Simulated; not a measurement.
Input deck for the program, then the block of the output on the nuclei.

The cell is a diffraction structure from the COD whose atoms were relaxed with PBE, the cell held.

```yaml
crystal:
  lattice:
    - [9.69, 0.0, 0.0]
    - [0.0, 6.451, 0.0]
    - [-2.2111359411, 0.0, 9.5206068005]
  atoms:
    - { symbol: Ge, position: [0.2514954143, 0.5755688512, 0.6373533157] }
    - { symbol: Ge, position: [0.7485045857, 0.0755688512, 0.8626466843] }
    - { symbol: Ge, position: [0.7485045857, 0.4244311488, 0.3626466843] }
    - { symbol: Ge, position: [0.2514954143, 0.9244311488, 0.1373533157] }
    - { symbol: Cl, position: [0.3028900534, 0.4210043933, 0.4624255315] }
    - { symbol: Cl, position: [0.6971099466, 0.9210043933, 0.0375744685] }
    - { symbol: Cl, position: [0.6971099466, 0.5789956067, 0.5375744685] }
    - { symbol: Cl, position: [0.3028900534, 0.0789956067, 0.9624255315] }
    - { symbol: Cl, position: [0.4313502068, 0.5718597123, 0.8101644391] }
    - { symbol: Cl, position: [0.5686497932, 0.0718597123, 0.6898355609] }
    - { symbol: Cl, position: [0.5686497932, 0.4281402877, 0.1898355609] }
    - { symbol: Cl, position: [0.4313502068, 0.9281402877, 0.3101644391] }
    - { symbol: Cl, position: [0.079620797, 0.4185985419, 0.6960875029] }
    - { symbol: Cl, position: [0.920379203, 0.9185985419, 0.8039124971] }
    - { symbol: Cl, position: [0.920379203, 0.5814014581, 0.3039124971] }
    - { symbol: Cl, position: [0.079620797, 0.0814014581, 0.1960875029] }
    - { symbol: Cl, position: [0.1903445048, 0.8877986436, 0.581515499] }
    - { symbol: Cl, position: [0.8096554952, 0.3877986436, 0.918484501] }
    - { symbol: Cl, position: [0.8096554952, 0.1122013564, 0.418484501] }
    - { symbol: Cl, position: [0.1903445048, 0.6122013564, 0.081515499] }
kpoints:
  mp_grid: { grid: [3, 5, 3] }
scf:
  occupations: { method: fermi_dirac, width: 0.01 }
hamiltonian:
  xc: r2scan
  pseudopotentials: { kind: paw }
output:
  forces: true
  stress: true
  populations: true
  efg:
    quadrupole_moments_barn: { Ge: -0.196, Cl: -0.08112 }
    contact_densities: true
  write_density: true
  write_potential: true
  elf: true
  volumetric_format: npy
```

```sh
dft run input.yaml --threads 4 --pin off --max-ram 8192MiB --backend cpu --events-out ev --progress --plain --runs-dir out
```

Of the output, the block on the nuclei alone is shown; the set-up, the SCF iterations, energies, forces and stress are cut. One atom of each set with nearly equal values is shown.

```
--- PAW observables at the nuclei: V_zz in 10²¹ V/m², potentials from the cell's mean, atoms counted from 1 ---
  atom   1  Ge V_zz =    +0.202025   η = 0.7677   by run symmetry: allowed   C_q = -0.9574 MHz
            electrostatic potential = -4313.335647 V   contact ρ = 210041.352266 e/Å³
  atom   5  Cl V_zz =   +27.157689   η = 0.0213   by run symmetry: allowed   C_q = -53.2691 MHz
            electrostatic potential = -1770.486845 V   contact ρ = 24063.579542 e/Å³
  atom   9  Cl V_zz =   +27.118572   η = 0.0155   by run symmetry: allowed   C_q = -53.1923 MHz
            electrostatic potential = -1770.471133 V   contact ρ = 24063.568304 e/Å³
  atom  13  Cl V_zz =   +26.841951   η = 0.0036   by run symmetry: allowed   C_q = -52.6498 MHz
            electrostatic potential = -1770.466054 V   contact ρ = 24063.581663 e/Å³
  atom  17  Cl V_zz =   +27.107659   η = 0.0052   by run symmetry: allowed   C_q = -53.1709 MHz
            electrostatic potential = -1770.462337 V   contact ρ = 24063.605816 e/Å³
```

Hardware: 4 threads of Arm Neoverse N1 (aarch64; 36 cores open to the job, memory cap 8.0 GiB, no GPU), a shared host with a load of 0.9 a core. Wall time 92 s, CPU time 6 min, peak memory 3.1 GiB.

The largest force is 0.3 eV/Å, so the atoms aren't at the calculated equilibrium and relaxing them would move these values.
